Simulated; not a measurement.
# Levels of theory on YPb3 (AuCu3-type start)

The compound was started in one structure type and brought to zero pressure at each level (plane-wave PAW code unnamed, Gaussian smearing of 0.05 eV, scalar-relativistic unless SOC, spin–orbit coupling, is named).

Whether the compound forms in this structure isn't claimed.

The cell at PBEsol (neighbours within 15 % of each site's shortest distance, so a longer bond may be listed from one end only): The structure is cubic, space group Pm-3m (No. 221). The conventional cell has a = 4.807 Å, b = 4.807 Å, c = 4.807 Å, α = 90.00°, β = 90.00°, γ = 90.00°. Y (site symmetry m-3m) has 12 Pb at 3.40 Å as nearest neighbours. Pb (site symmetry 4/mmm) is surrounded by 4 Y at 3.40 Å and 8 Pb at 3.40 Å.

| level | cutoff (eV) | k-mesh | final group | a (Å) | V (Å³/atom) | gap (eV) | B0 (GPa) | E_f (eV/atom) |
| --- | --- | --- | --- | --- | --- | --- | --- | --- |
| PBEsol | 420 | 6×6×6 | Pm-3m | 4.807 | 27.77 | metal | 58 | -0.34 |

Task: Predict the results of PBE (420 eV, 8×8×8 mesh).

Result: final group Pm-3m, a (Å) 4.898, V (Å³/atom) 29.38, gap (eV) metal, B0 (GPa) 49, E_f (eV/atom) -0.29.

Volumes against PBE: PBEsol −5.5 %. PBEsol < PBE is the usual order of volumes: a stronger gradient correction lowers the energy of inhomogeneous, expanded densities and so lengthens the bonds (here 1.9 % in length from PBEsol to PBE, a third of the change in volume). Of these two, the larger cell is the softer: stretching the PBEsol crystal to the PBE volume along its own (Murnaghan) curve would take its modulus to B0 (V0/V)^B0′ = 58 × (27.77/29.38)^4.3 = 46 GPa, against 49 GPa found, so volume alone would soften it more than is found. The formation energy spans 0.05 eV/atom over the functionals (PBEsol lowest, PBE highest); the spread holds the functional's effect on the elements as well as on the compound.

The heavy elements are treated without spin–orbit coupling. The PAW datasets are PBE ones. E_f is the formation energy from the elements run alike, at 0 K, without zero-point energy; it is good to about 0.01 eV/atom as a calculation.

All runs used the PAW datasets of the set soft_2.

Wall-clock times with 4 atoms in the input, where recorded: PBEsol single point (5 runs), 2.3 to 13 s each on 4 threads (processor not recorded); PBE single point (8 runs), 3.8 to 29 s each on 2 threads of Arm Neoverse V2. Launch command of the longest: `dft run input.yaml --threads 2 --pin off --max-ram 2662MiB --backend cpu --events-out ev --progress --plain --runs-dir out`. This isn't a like-for-like benchmark. Some hosts were shared with other jobs. The program was a development build.
